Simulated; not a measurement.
# GdCo2B2 (ThCr2Si2 type): zero-pressure volume and bulk modulus with r²SCAN

One table from this session's results is given with a row withheld; the runs are named, their logs left out.

Program: an electronic-structure code. Level of theory: DFT r²SCAN with U = 4 eV on Gd 4f, scalar-relativistic, plane waves, PAW. These are calculated values, not measurements.

3 further runs of the same task are left out: 1 that didn't finish, 2 set aside as unsound or not needed. Runs told in other sessions of the task aren't counted.

## The starting structure

Symmetry: I4/mmm, No. 139, tetragonal system. Conventional cell: a = 3.558 Å, b = 3.558 Å, c = 9.620 Å, α = 90.00°, β = 90.00°, γ = 90.00°. Around Gd (site symmetry 4/mmm) lie 10 B at 2.93 to 3.31 Å and 8 Co at 2.99 Å. Around Co (site symmetry -4m2) lie 4 B at 2.00 Å. Around B (site symmetry 4mm) lie 4 Co at 2.00 Å and 4 Gd at 2.93 Å.

As a file:

```
Gd Co B
1.0
    -1.77907    1.77907    4.80995
     1.77907   -1.77907    4.80995
     1.77907    1.77907   -4.80995
Gd Co B
1 2 2
Direct
  0.00000 0.00000 0.00000
  0.75000 0.25000 0.50000
  0.25000 0.75000 0.50000
  0.34388 0.34388 0.00000
  0.65612 0.65612 0.00000
```

An earlier run at PBE+U (U_eff = 6 eV on Gd 4f) left this cell at 12.179 Å³/atom and 0.06 GPa (10×10×10 mesh), no gap, spin moments in the atoms' spheres Gd 7.07 μB.

The first run:

File input.yaml:

```yaml
crystal:
  lattice:
    - [-1.779067856, 1.779067856, 4.809945809]
    - [1.779067856, -1.779067856, 4.809945809]
    - [1.779067856, 1.779067856, -4.809945809]
  atoms:
    - { symbol: Gd, position: [0.0, 0.0, 0.0], spin: 7.78 }
    - { symbol: Co, position: [0.75, 0.25, 0.5], spin: -0.05 }
    - { symbol: Co, position: [0.25, 0.75, 0.5], spin: -0.05 }
    - { symbol: B, position: [0.3438843509, 0.3438843509, 0.0] }
    - { symbol: B, position: [0.6561156491, 0.6561156491, 0.0] }
basis:
  ecutwfc: 500
  ecutrho_ratio: 4
kpoints:
  mp_grid: { grid: [10, 10, 10] }
hamiltonian:
  xc: r2scan
  hubbard: { sites: [{ species: Gd, l: f, u_eff: 4.0 }] }
scf:
  occupations: { method: gaussian, width: 0.05 }
  lower_state_search: "off"
output:
  forces: true
  stress: true
  eigenvalues: true
  populations: true
magnetization:
  spin_polarized: true
relax:
  f_tol: 0.02
  max_steps: 40
  cell: { stress_tol: 0.2, fix: [volume] }
checkpoint:
  read: start.run
  write: ck
  compress: false
  write_wavefunctions: false
  write_every: 100000
```

start.run holds the state of a PBE+U run on this cell.

Started as:

```bash
> dft run input.yaml --threads 8 --pin off --max-ram 12288MiB --backend cpu --events-out ev --progress --plain --runs-dir out
```

Among the steps run: At the given cell; Stepping to 12.057 Å³/atom; Volume × 0.98 of the new zero; Volume × 1.02 of the new zero; Volume × 0.96 of the new zero; Volume × 1.04 of the new zero.

One table of the session follows, with a row left open; its other results are not shown here.

It belongs to the step «Energy and pressure against volume». 

```
volume (Å³/atom)  energy (meV/atom)  pressure (GPa)
          11.575               8.93            6.28
          11.816                  ?               ?
          12.057               0.00           -0.11
          12.298               2.29           -2.89
          12.539               8.52           -5.38
```

**Question.** Estimate the row for volume (Å³/atom) = 11.816.

Worked estimate for «energy (meV/atom)». A straight line through the neighbours (11.575, 8.93) and (12.057, 0.00) gives 8.93 + (0.00 − 8.93) × (11.816 − 11.575) / (12.057 − 11.575) = 4.46; a parabola fitted to 3 rows on both sides gives 2.21.

**Answer.** energy (meV/atom): 2.06; pressure (GPa): 2.92. In «energy (meV/atom)» the line misses by +2.40 and the parabola by +0.15.

To keep in mind: Warnings in the runs' records: filled band counts differ across k points.

Wall time of the runs with 5 atoms in the input, where recorded: PBE+U fixed-volume relaxation, 36 s; r2SCAN+U fixed-volume relaxation (6 runs), 53 to 69 s each. They ran on 8 threads of Arm Neoverse V1. This isn't a like-for-like benchmark. The hosts were shared, and the program was a development build.
